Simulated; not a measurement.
All numbers below come from an electronic-structure code, DFT PBE, scalar-relativistic, plane waves, PAW. All cells share a 420 eV cutoff and Γ-centred k meshes spaced about 0.3 Å⁻¹ or finer (0.25 for metals, 2π included). No spin polarisation in the final relaxations.

These are static total energies at zero pressure. All come from trial cells, and lower structures may exist.

Question: Which of these relaxed structures of Si7Ge is the lowest in energy?
A.

```cif
data_structure
_symmetry_space_group_name_H-M 'P-43m'
_symmetry_Int_Tables_number 215
_cell_length_a 5.5009
_cell_length_b 5.5009
_cell_length_c 5.5009
_cell_angle_alpha 90.000
_cell_angle_beta 90.000
_cell_angle_gamma 90.000
_cell_volume 166.46
loop_
_atom_site_label
_atom_site_type_symbol
_atom_site_symmetry_multiplicity
_atom_site_Wyckoff_symbol
_atom_site_fract_x
_atom_site_fract_y
_atom_site_fract_z
_atom_site_occupancy
Si1 Si 3 c 0.00000 0.50000 0.50000 1
Si2 Si 4 e 0.74706 0.74706 0.25294 1
Ge1 Ge 1 a 0.00000 0.00000 0.00000 1
```

B.

```cif
data_structure
_symmetry_space_group_name_H-M 'P6_3mc'
_symmetry_Int_Tables_number 186
_cell_length_a 7.7463
_cell_length_b 7.7463
_cell_length_c 6.4009
_cell_angle_alpha 90.000
_cell_angle_beta 90.000
_cell_angle_gamma 120.000
_cell_volume 332.63
loop_
_atom_site_label
_atom_site_type_symbol
_atom_site_symmetry_multiplicity
_atom_site_Wyckoff_symbol
_atom_site_fract_x
_atom_site_fract_y
_atom_site_fract_z
_atom_site_occupancy
Si1 Si 2 b 0.33333 0.66667 0.88085 1
Si2 Si 6 c 0.66789 0.83395 0.00030 1
Si3 Si 6 c 0.83561 0.67123 0.87246 1
Ge1 Ge 2 b 0.66667 0.33333 0.00086 1
```

Answer: A. It has Si and Ge ordered on diamond sites, space group P-43m (No. 215); the next, B, with Si and Ge ordered on lonsdaleite sites, space group P6_3mc (No. 186), lies 11 meV/atom higher. Counting Si atoms around Ge (those within 1.25 times the shortest such distance or 1.15 times the sum of covalent radii), the lowest and the next both have Ge 4.

With atoms moved at random, P-43m came back. Without a clear test, and held by symmetry: P6_3mc. Some types were kept out of the candidates beforehand, so the set may lack a known form.

Cost: 4 of the runs behind this (PBE cell relaxation; inputs of 8 to 16 atoms) needed 23 s to 8.4 min of wall time each, on one thread of Intel Xeon at 2.5 GHz (Skylake/Cascade Lake). Launch command: `dft run input.yaml --threads 1 --pin off --max-ram 2560MiB --backend cpu --events-out ev --progress --plain --runs-dir out`. The hosts were shared, and the program was a development build.
